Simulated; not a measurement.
Theory: DFT PBE, scalar-relativistic, plane waves, PAW, and for the lanthanide a 4f-in-core norm-conserving potential. All cells share a 690 eV cutoff and Γ-centred k meshes spaced about 0.3 Å⁻¹ or finer (0.25 for metals, 2π included). Collinear spin where magnetic atoms keep a moment.

Relaxed structures of Ho₄Ti, with energies over the first row. Coordination counts all near atoms (those within 1.25 times the shortest distance at each site; a plus sign parts nearer from farther groups; a slash parts the counts of unlike sites).

```csv
#,form,sites,V (Å³/atom),coordination,ΔE (meV/atom),moments
1,I4/mmm,Ho 8j; Ti 2a,29.3,"Ho 8+2, Ti 8+2",0,ferromagnetic moments up to 1.4 μB
2,Pm-3m,"Ho 3d, 1b; Ti 1a",30.9,"Ho 2/12+8, Ti 6",171,no moments
```

A further structure, relaxed alike (ferromagnetic moments up to 0.8 μB):

```
CELL_PARAMETERS angstrom
-2.69725 2.69725 5.15362
2.69725 -2.69725 5.15362
2.69725 2.69725 -5.15362
ATOMIC_POSITIONS crystal
Ho 0.50000 0.00000 0.50000
Ho 0.00000 0.50000 0.50000
Ho 0.28168 0.28168 0.00000
Ho 0.71832 0.71832 0.00000
Ti 0.00000 0.00000 0.00000
```

Question: Where does it fall in the ranking, and at what energy?

Answer: It falls between rows 1 and 2, 71 meV/atom above row 1, with space group I4/mmm (No. 139) and 30.0 Å³/atom. Counting all near atoms, this cell has Ho 2/1+4, Ti 6 and row 1 has Ho 8+2, Ti 8+2. Around Ho on a site of symmetry mmm lie 2 Ti at 2.70 Å, 4 Ho at 3.51 Å and 8 Ho at 3.81–3.96 Å; Ho on a site of symmetry 4mm is surrounded by 1 Ti at 2.90 Å, 4 Ho at 3.51 Å and 8 Ho at 3.87–3.96 Å; Ti is surrounded by 4 Ho at 2.70 Å and 2 Ho at 2.90 Å.

Even the lowest cell shown lies +0.31 eV/atom against the elements' standard structures at this level. The magnetic state reached may not be the lowest. Trial moments fell under 0.15 μB along the way in Pm-3m; another start might hold them. Cells relaxed within their symmetry can be saddle points. Some candidate types were left out of the draw beforehand, so a known form may be missing.

The lanthanide is trivalent by construction, without f bands, f moments or other valences. The reference runs of the other elements, and any phases without the lanthanide, used 420 eV, which shifts energies against them by under 10 meV/atom. The lanthanide's reference is the lowest of its hcp, dhcp and fcc cells.

Wall-clock times with 5 atoms in the input, where recorded: PBE single point, 29 s; PBE cell relaxation (3 runs), 3.5 to 18 min each. They ran on one thread of AMD EPYC 7R43 (Zen 3). Launch command: `dft run input.yaml --threads 1 --pin off --max-ram 2816MiB --backend cpu --events-out ev --progress --plain --runs-dir out`. Each time covers all that its run computed. The hosts were shared, and the program was a development build.
